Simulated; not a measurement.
The elements of this relaxed trial crystal are hidden behind letters.

```
lattice vectors (Å)
   2.6265   -3.7974    0.0000
   2.6265    3.7974    0.0000
   0.0000    0.0000    2.8603
fractional positions
X 0.0000 0.5000 0.5000
X 0.5000 0.0000 0.5000
X 0.5000 0.5000 0.0000
Z 0.0000 0.0000 0.0000
```

Level of theory: DFT PBE, scalar-relativistic, plane waves, PAW. Settings of the last relaxation (4-atom cell): 420 eV, 10×10×16 k points, Gaussian smearing of 0.10 eV, no spin polarisation.

* Space group: Cmmm (No. 65)
* Conventional cell: a = 5.253 Å, b = 7.595 Å, c = 2.860 Å
* Volume per atom: 14.26 Å³
* Density: 4.06 g/cm³
* Formation energy: −0.20 eV/atom
* Gap on the 10×10×16 mesh of the 4-atom cell: 0 eV (a metal)

Energies are uncorrected and count from the elements' standard states at the same level.

Question: X is a p-block element of period 3 and Z is a d-block element of period 4. Which elements are they?

Answer: X = Al, Z = Ni, so the formula is Al3Ni. Density times volume gives a mean mass of 4.06 × 14.26/1.6605 = 34.9 u per atom, and this set has 34.9 u. Al on a site of symmetry 2/m is surrounded by 8 Al at 2.63–2.86 Å and 4 Ni at 2.72 Å; Al on a site of symmetry mmm has 2 Ni at 2.63 Å and 10 Al at 2.72–2.86 Å; Ni is surrounded by 10 Al at 2.63–2.72 Å and 2 Ni at 2.86 Å. Other sets within the hints have nearly the same mass, so mass alone doesn't settle it; this one was computed.

Trial moments died out on the coarse mesh, so the last step has no spin; another magnetic start might hold. A later test with randomly moved atoms came back to the same energy, though modes that don't fit the test's cell weren't probed.

Wall time of the runs with 4 atoms in the input, where recorded: PBE single point, 18 s; PBE cell relaxation, 5.6 min. They ran on one thread of Intel Xeon at 2.5 GHz (Skylake/Cascade Lake). Launch command: `dft run input.yaml --threads 1 --pin off --max-ram 2560MiB --backend cpu --events-out ev --progress --plain --runs-dir out`. The times give a sense of scale, and aren't a controlled comparison. The hosts were shared with other jobs. The program was a development build.
